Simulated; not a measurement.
input.yaml

```yaml
crystal:
  lattice:
    - [0.0, 3.3741696696, 3.3741696696]
    - [3.3741696696, 0.0, 3.3741696696]
    - [3.3741696696, 3.3741696696, 0.0]
  atoms:
    - { symbol: Tl, position: [0.125, 0.125, 0.125] }
    - { symbol: Tl, position: [0.875, 0.875, 0.875] }
hamiltonian:
  xc: lda
  pseudopotentials:
    kind: paw_fr
    paw:
      Tl: "pseudopotentials/Tl.paw"
basis:
  ecutwfc: 420
  fft_grid_basis: typed
kpoints:
  mp_grid: { grid: [8, 8, 8], shift: [0, 0, 0] }
magnetization:
  noncollinear: true
  spin_orbit: true
scf:
  occupations: { method: fermi_dirac, width: 0.1 }
```

Terminal output

```
Warning: the record states the generating functional pbe (its physics header spells it `PBE`), which answers neither for hamiltonian.xc's functional nor for the lda family's — results may be inconsistent (PPs are generated against a specific XC)
Engine: dft, aarch64-unknown-linux-gnu
Pseudopotentials: kind: paw_fr
Pseudopotential: Tl, paw_fr, valence charge 13, recommended cutoff 420 eV (normal) 
Functional definition: SPW92
  exchange = slater_x
  correlation = pw_c
non-collinear run that drives no moment, with spin-orbit: no starting moment large enough to seed its density (crystal.atoms[].spin), no starting occupations that ask for one, no magnetisation constraint and no magnetic field, so the semilocal B_xc is pinned to zero
Crystal: 2 atoms, lattice volume = 76.830 Å³
Basis set: ecut = 420 eV, 1459 PW (Γ)
Bands: 34, of which v1, the nominal top of the filled ones, is band 26 counted from 1 (25 counted from 0)
Symmetry: 48 space group operations + 48 with time reversal
Magnetic group: BNS 227.129 (UNI 1631), of the structure as read, at distance tolerance 4.3e-5 Å
k-points: 29 of 512
Projection manifold: j_resolved (fully-relativistic pseudo-atomic orbitals)
Non-local potential: Tl, projectors of the file, l = 0: 2, l = 1: 4, l = 2: 4, l = 3: 2
PAW form: soft (Blöchl's): semilocal exchange-correlation on the pseudo side does not see the compensation charge
PAW frozen core: Tl, regenerated for the run's functional, and the local potential with it (the file was generated under x = pbe(κ = 0.804, μ = 0.2195149727645171), c = pbe(β = 0.06672455060314922))
PAW one-centre angular grid: Tl, 590 points (default); XC on 64 Gauss nodes
Initial density: superposition of atomic densities (chi_scale 0.1, normalization cell)
Initial wavefunctions: pseudopotential atomic-orbital guess
Functional: x = slater, c = lda
SCF iter   1: F=—  HF=-22360.716963 eV  |F-HF|=—  |Δ(HF+E_count)|=         —  Δρ=1.55e-2  dr2=1.81e-1  dr2_m=0.00e0 (ungated)  ethr=3.10e-3  |M|=0.00e0 ∫|m|=0.00e0 μB  |m|>n=0.0e0 m-floor=0.0e0 τ_xc=0.0e0  β_m=0.30  ⟨swp⟩=6.8  Hψ=2392  notcnv=0  defer=8
spin=Noncollinear: Kerker preconditioning applied to the charge; magnetization (m_x, m_y, m_z) channels mix plain (no charge-response kernel on spin).
SCF iter   2: F=—  HF=-22360.673321 eV  |F-HF|=—  |Δ(HF+E_count)|=   4.36e-2  Δρ=1.08e-2  dr2=8.31e-2  dr2_m=0.00e0 (ungated)  ethr=6.97e-4  |M|=0.00e0 ∫|m|=0.00e0 μB  |m|>n=0.0e0 m-floor=0.0e0 τ_xc=0.0e0  β_m=0.60  ⟨swp⟩=1.0  Hψ=610  notcnv=0  defer=12
SCF iter   3: F=—  HF=-22360.649658 eV  |F-HF|=—  |Δ(HF+E_count)|=   2.37e-2  Δρ=2.52e-3  dr2=3.73e-3  dr2_m=0.00e0 (ungated)  ethr=3.20e-4  |M|=0.00e0 ∫|m|=0.00e0 μB  |m|>n=0.0e0 m-floor=0.0e0 τ_xc=0.0e0  β_m=0.80  ⟨swp⟩=2.0  Hψ=942  notcnv=0  defer=12
SCF iter   4: F=—  HF=-22360.649961 eV  |F-HF|=—  |Δ(HF+E_count)|=   3.04e-4  Δρ=5.21e-4  dr2=4.16e-4  dr2_m=0.00e0 (ungated)  ethr=1.43e-5  |M|=0.00e0 ∫|m|=0.00e0 μB  |m|>n=0.0e0 m-floor=0.0e0 τ_xc=0.0e0  β_m=0.87  ⟨swp⟩=2.2  Hψ=881  notcnv=0  defer=20
SCF iter   5: F=—  HF=-22360.649981 eV  |F-HF|=—  |Δ(HF+E_count)|=   1.99e-5  Δρ=2.49e-4  dr2=1.30e-4  dr2_m=0.00e0 (ungated)  ethr=1.60e-6  |M|=0.00e0 ∫|m|=0.00e0 μB  |m|>n=0.0e0 m-floor=0.0e0 τ_xc=0.0e0  β_m=0.93  ⟨swp⟩=1.0  Hψ=471  notcnv=0  defer=20
SCF iter   6: F=—  HF=-22360.649988 eV  |F-HF|=—  |Δ(HF+E_count)|=   6.39e-6  Δρ=6.03e-5  dr2=4.06e-6  dr2_m=0.00e0 (ungated)  ethr=5.01e-7  |M|=0.00e0 ∫|m|=0.00e0 μB  |m|>n=0.0e0 m-floor=0.0e0 τ_xc=0.0e0  β_m=0.97  ⟨swp⟩=2.0  Hψ=554  notcnv=0  defer=20
SCF iter   7: F=—  HF=-22360.650028 eV  |F-HF|=—  |Δ(HF+E_count)|=   4.03e-5  Δρ=1.23e-5  dr2=1.24e-7  dr2_m=0.00e0 (ungated)  ethr=1.56e-8  |M|=0.00e0 ∫|m|=0.00e0 μB  |m|>n=0.0e0 m-floor=0.0e0 τ_xc=0.0e0  β_m=0.98  ⟨swp⟩=2.9  Hψ=871  notcnv=0  defer=24
SCF iter   8: F=-22360.650028 eV  HF=-22360.650028 eV  |F-HF|=7.60e-10  |Δ(HF+E_count)|=   8.93e-9  Δρ=1.73e-6  dr2=1.96e-9  dr2_m=0.00e0 (ungated)  ethr=3.85e-10  |M|=0.00e0 ∫|m|=0.00e0 μB  |m|>n=0.0e0 m-floor=0.0e0 τ_xc=0.0e0  ⟨swp⟩=2.0  Hψ=983  notcnv=0
SCF 1 converged in 8 iterations: F = -22360.650028 eV  dr2 = 1.96e-9
SCF converged after 8 iterations
Magnetization: |M| = 0.0000 μB,  M = (+0.0000, +0.0000, +0.0000) μB
Absolute magnetization: 0.0000 μB (∫|m|)
  site 0: m = (+0.0000, +0.0000, +0.0000) μB, |m| = 0.0000 μB  (R = 1.21 Å)
  site 1: m = (+0.0000, +0.0000, +0.0000) μB, |m| = 0.0000 μB  (R = 1.21 Å)
Free energy (F): -22360.650028 eV
Harris-Foulkes:  -22360.650028 eV  (|F-HF|=7.60e-10)
Internal energy: -22360.594676 eV  (E = F + TS)
E sigma→0 (E₀):  -22360.622352 eV
Entropy (-TS):   -0.055352 eV (-27.676 meV/atom)
Fermi energy:    6.036040 eV
--- Per-component energies (eV) ---
  E_band       = -91.482105
  E_kinetic    = 668.426589
  E_local      = -2363.147370  (includes V_loc(G=0)·N_el)
  E_nonlocal   = 641.126966
  E_hartree    = 899.459386
  E_xc         = -456.310882
  E_vxc        = -284.833089  (∫ρ·V_xc dr)
  E_paw        = -19807.379288  (= ΣΔE_a)
  E_vpaw       = -551.975395  (= ΣTr[D̂ρ^β])
  E_aug_tail   = 0.000062  (compensation charges beyond the density's cutoff)
  E_ewald      = -1942.550354
  E_core_change = -0.219785  (= ΣΔE_core)
  E_smearing   = -0.055352  (= −TS)
  E_closure    = -0.000000  (closes the sum)
  Σ components = -22360.650028   (vs F -22360.650028, Δ=0.00e0)
```

The run behind this (2 atoms in its input) needed 6.5 s of wall time on 2 threads (processor not recorded). The program was a development build.
